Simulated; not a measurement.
An input:

```yaml
crystal:
  lattice:
    - [3.6025554359, 0.0, 0.0]
    - [-1.801277718, 3.119904526, 0.0]
    - [0.0, 0.0, 5.9059201195]
  atoms:
    - { symbol: Pb, position: [0.3333333333, 0.6666666667, 0.25] }
    - { symbol: Pb, position: [0.6666666667, 0.3333333333, 0.75] }
hamiltonian:
  xc: rpbe
  pseudopotentials:
    kind: paw
    paw:
      Pb: "pseudopotentials/Pb.paw"
basis:
  ecutwfc: 420
  fft_grid_basis: typed
kpoints:
  mp_grid: { grid: [17, 17, 9], shift: [0, 0, 0] }
magnetization:
  spin_polarized: false
scf:
  occupations: { method: fermi_dirac, width: 0.1 }
```

Output

```
Engine: dft, x86_64-unknown-linux-gnu
Pseudopotentials: kind: paw
Pseudopotential: Pb, paw, valence charge 14, recommended cutoff 420 eV (normal) 
Functional definition: RPBE
  parameter kappa = 0.804
  parameter beta = 0.06672455060314922
  exchange = rpbe_x(kappa = kappa, mu = beta*pi^2/3)
  correlation = pbe_c(beta = beta)
Crystal: 2 atoms, lattice volume = 66.380 Å³
Basis set: ecut = 420 eV, 1291 PW (Γ)
Bands: 18, of which v1, the nominal top of the filled ones, is band 14 counted from 1 (13 counted from 0)
Symmetry: 24 space group operations
Space group: P63/mmc (ITA 194), of the structure as read, at distance tolerance 4.0e-5 Å
k-points: 165 of 2601
Non-local potential: Pb, projectors of the file, l = 0: 2, l = 1: 2, l = 2: 2, l = 3: 2
PAW form: soft (Blöchl's): semilocal exchange-correlation on the pseudo side does not see the compensation charge
PAW frozen core: Pb, regenerated for the run's functional, and the local potential with it (the file was generated under x = pbe(κ = 0.804, μ = 0.2195149727645171), c = pbe(β = 0.06672455060314922))
PAW one-centre angular grid: Pb, 590 points (default); XC on 64 Gauss nodes
Initial density: superposition of atomic densities (neutral atoms: chi_scale 0, normalization atom), corrected by the library's trained network
Initial wavefunctions: pseudopotential atomic-orbital guess
Functional: x = rpbe, c = pbe(β = 0.06672455060314922)
SCF iter   1: F=—  HF=-23843.317664 eV  |F-HF|=—  |Δ(HF+E_count)|=         —  Δρ=2.24e-3  dr2=2.74e-3  ethr=1.77e-3  ⟨swp⟩=5.9  Hψ=13458  notcnv=0
SCF iter   2: F=—  HF=-23843.315540 eV  |F-HF|=—  |Δ(HF+E_count)|=   2.12e-3  Δρ=8.22e-4  dr2=4.06e-4  ethr=9.77e-6  ⟨swp⟩=2.1  Hψ=6457  notcnv=0
SCF iter   3: F=—  HF=-23843.315536 eV  |F-HF|=—  |Δ(HF+E_count)|=   4.81e-6  Δρ=2.63e-4  dr2=5.40e-5  ethr=1.45e-6  ⟨swp⟩=2.6  Hψ=5286  notcnv=0
SCF iter   4: F=—  HF=-23843.315564 eV  |F-HF|=—  |Δ(HF+E_count)|=   2.84e-5  Δρ=1.16e-4  dr2=6.86e-6  ethr=1.93e-7  ⟨swp⟩=2.0  Hψ=5282  notcnv=0
SCF iter   5: F=—  HF=-23843.315562 eV  |F-HF|=—  |Δ(HF+E_count)|=   1.69e-6  Δρ=2.10e-5  dr2=3.08e-7  ethr=2.45e-8  ⟨swp⟩=2.0  Hψ=4948  notcnv=0
SCF iter   6: F=-23843.315562 eV  HF=-23843.315562 eV  |F-HF|=9.39e-10  |Δ(HF+E_count)|=   5.33e-8  Δρ=4.71e-6  dr2=2.71e-8  ethr=3.57e-10  ⟨swp⟩=2.7  Hψ=6203  notcnv=0
SCF 1 converged in 6 iterations: F = -23843.315562 eV  dr2 = 2.71e-8
SCF converged after 6 iterations
Free energy (F): -23843.315562 eV
Harris-Foulkes:  -23843.315562 eV  (|F-HF|=9.39e-10)
Internal energy: -23843.273277 eV  (E = F + TS)
E sigma→0 (E₀):  -23843.294420 eV
Entropy (-TS):   -0.042285 eV (-21.142 meV/atom)
Fermi energy:    9.781387 eV
--- Per-component energies (eV) ---
  E_band       = -105.342037
  E_kinetic    = 575.455159
  E_local      = -2149.530438  (includes V_loc(G=0)·N_el)
  E_nonlocal   = 698.651466
  E_hartree    = 850.971770
  E_xc         = -441.251499
  E_vxc        = -263.003215  (∫ρ·V_xc dr)
  E_paw        = -20841.272325  (= ΣΔE_a)
  E_vpaw       = -668.862642  (= ΣTr[D̂ρ^β])
  E_aug_tail   = 0.000107  (compensation charges beyond the density's cutoff)
  E_ewald      = -2536.453669
  E_core_change = 0.156152  (= ΣΔE_core)
  E_smearing   = -0.042285  (= −TS)
  E_closure    = -0.000000  (closes the sum)
  Σ components = -23843.315562   (vs F -23843.315562, Δ=0.00e0)
```

Cost: the run behind this (2 atoms in its input) took 4.8 s of wall time on 2 threads of Intel Xeon Platinum 8259CL (Skylake/Cascade Lake). The host was shared with other jobs. The program was a development build.
